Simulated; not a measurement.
All numbers below come from an electronic-structure code, DFT PBE, scalar-relativistic, plane waves, PAW. Several structures of Rb2BrF3 were relaxed, and the powder pattern of one of them was computed from 10° to 70° in 2θ (λ = 1.5406 Å; lines under 1 % are left out).

Cu Kα1 powder pattern (kinematic, no thermal factors).
```tsv
2θ (°)	relative intensity
18.02	3
21.53	8
23.37	53
23.76	1
25.44	73
27.18	100
28.22	44
29.98	51
32.27	5
33.57	93
34.93	4
36.40	8
36.51	2
37.21	77
42.68	7
42.78	10
43.87	29
44.03	14
46.11	1
48.62	21
49.52	28
51.39	21
51.42	14
52.37	30
52.51	9
53.75	1
54.04	18
54.62	11
56.06	9
56.59	23
57.16	13
57.40	16
58.28	4
61.25	2
61.73	4
63.90	9
66.18	3
66.73	5
67.54	15
68.91	3
```

**Question.** Which structure gives it?
1. Space group R-3m (No. 166), trigonal, a = 7.172 Å, c = 14.180 Å. Rb has 2 F at 2.49–2.63 Å, 3 Br at 4.14 Å, 3 Rb at 4.15 Å, 3 F at 4.53 Å and 1 Br at 4.60 Å; around Br lie 2 F at 1.97 Å; around F on a site of symmetry 3m lie 1 Br at 1.97 Å and 1 Rb at 2.63 Å; 1 more site not described.
2. Space group Pmm2 (No. 25), orthorhombic, a = 3.742 Å, b = 4.124 Å, c = 9.836 Å. Rb on its first site is surrounded by 4 F at 2.79 Å, 2 F at 3.28 Å, 4 Rb at 3.74–3.81 Å and 2 Br at 3.98 Å; around Br lie 2 F at 2.09 Å; F on its first site has 4 Rb at 2.79 Å; 3 more sites not described.
3. Space group I-4m2 (No. 119), tetragonal, a = 5.658 Å, c = 17.285 Å. Around Rb lie 2 F at 2.88 Å, 2 Br at 3.17 Å and 2 F at 3.17 Å; Br is surrounded by 2 F at 1.98 Å and 4 Rb at 3.17 Å; F on a site of symmetry 2mm is surrounded by 1 Br at 1.98 Å and 2 Rb at 2.88 Å; 1 more site not described.
4. Space group Immm (No. 71), orthorhombic, a = 3.969 Å, b = 4.313 Å, c = 16.680 Å. Rb is surrounded by 1 F at 2.77 Å, 4 F at 2.95 Å, 2 F at 3.30 Å and 4 Br at 3.94 Å; around Br lie 2 F at 2.16 Å and 2 F at 2.94 Å; F on a site of symmetry mm2 is surrounded by 1 Rb at 2.77 Å, 1 Br at 2.94 Å and 4 Rb at 2.95 Å; 1 more site not described.

**Answer.** 2. Its strongest line, at 2θ = 27.18°, has d = λ/(2 sin θ) = 3.278 Å and is the (0 0 3) reflection of the conventional Pmm2 cell with a = 3.742 Å, b = 4.124 Å, c = 9.836 Å. The others have their strongest lines at 24.8° (1); 10.2° (3); 30.6° (4).

The cells needn't be stable.
